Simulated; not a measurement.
## Ti3Sn on several prototypes: a ranking of structure types by relaxed energy

Run with the DFT code, driven from Python.

The script, `run_prototypes.py`:
```python
import csv
import warnings

import dft as az
import numpy as np
import spglib


def fe3al(a_site, b_site, a):
    return (
        az.Lattice.fcc(a)
        .space_group(225)
        .atom(a_site, [0, 0, 0])
        .atom(b_site, [0.5, 0.5, 0.5])
        .atom(b_site, [0.25, 0.25, 0.25])
        .primitive()
    )


def reo3(A, B, a):
    return (
        az.Lattice.cubic(a)
        .space_group(221)
        .atom(A, [0, 0, 0])
        .atom(B, [0.5, 0, 0])
    )


def cu3au(a_site, b_site, a):
    return (
        az.Lattice.cubic(a)
        .space_group(221)
        .atom(a_site, [0, 0, 0])
        .atom(b_site, [0, 0.5, 0.5])
    )


def ground_state(name, crystal):
    calc = (
        crystal.calculation()
        .functional(az.Functional.LDA)
        .basis(380)
        .kpoints(spacing=0.39)
        .occupations("fermi_dirac", width=0.1)
        .stress()
        .band_table()
    )
    calc = calc.relax(force_tolerance=0.02, cell=True)
    return calc.run()

def relaxed_twice(name, crystal):
    # the second pass draws mesh and plane waves anew for the relaxed cell
    first = ground_state(name, crystal)
    again = az.Crystal(lattice=az.Lattice.of(first.lattice.cell_ang))
    for site in first.report["lattice"]["sites"]:
        again = again.atom(site["symbol"], site["position_frac"])
    return ground_state(name, again)


def space_group(outcome):
    sites = outcome.report["lattice"]["sites"]
    kinds = sorted({site["symbol"] for site in sites})
    cell = (outcome.lattice.cell_ang, [site["position_frac"] for site in sites], [kinds.index(site["symbol"]) for site in sites])
    return spglib.get_spacegroup(cell, symprec=0.01)


def pressure_gpa(outcome):
    return float(np.trace(outcome.report["stress_gpa"]) / 3)


def volume_per_atom(outcome):
    return abs(np.linalg.det(outcome.lattice.cell_ang)) / len(outcome.lattice.sites)

warnings.simplefilter("ignore", az.DeckWarning)

phases = {}
phases["Fe3Al"] = fe3al("Sn", "Ti", 6.6)
phases["ReO3"] = reo3("Sn", "Ti", 4.54)
phases["Cu3Au"] = cu3au("Sn", "Ti", 4.16)

done = {}
for name, crystal in phases.items():
    try:
        done[name] = relaxed_twice(name, crystal)
    except az.NonConvergedError as error:
        print(name, "did not converge:", str(error)[:120])

energy = {name: o.report["energy_sigma0_ev"] / len(o.lattice.sites) for name, o in done.items()}
lowest = min(energy.values())
rows = [(name, len(o.lattice.sites), 1000 * (energy[name] - lowest), space_group(o), pressure_gpa(o), volume_per_atom(o)) for name, o in done.items()]
rows.sort(key=lambda row: row[2])
with open("prototypes.csv", "w", newline="") as handle:
    writer = csv.writer(handle)
    writer.writerow(["phase", "atoms", "dE (meV/atom)", "space group", "P (GPa)", "V (A^3/atom)"])
    writer.writerows([round(v, 4) if isinstance(v, float) else v for v in row] for row in rows)
print(open("prototypes.csv").read())
print("order:", " < ".join(row[0] for row in rows))
```

```console
$ python run_prototypes.py
phase,atoms,dE (meV/atom),space group,P (GPa),V (A^3/atom)
Cu3Au,4,0.0,Pm-3m (221),0.0001,16.8182
Fe3Al,4,86.7754,Fm-3m (225),-0.0023,16.6902
ReO3,4,2243.9725,Pm-3m (221),-0.0407,32.5878

order: Cu3Au < Fe3Al < ReO3
```

Caveats:
- The settings weren't tested for convergence.
- The cutoff lies under the one recommended for these potentials.
- Under the recommended cutoff a pressure can be off by several GPa, even in sign.
- For the metals among these phases the mesh is modest: differences between phases can be off by up to 40 meV an atom.
- Pressure is positive in compression.
- The cells are built on prototypes, so most aren't the phase found in nature. Rows bear the name of their start, and a relaxation keeps or raises the symmetry. Differences under about 40 meV an atom lie within the error of mesh and functional.
- The script silences the warnings on its input, which a real study should read.
- Timing: 57 s on 1 thread of Arm Neoverse V1, on a shared host, peak memory 0.46 GiB.
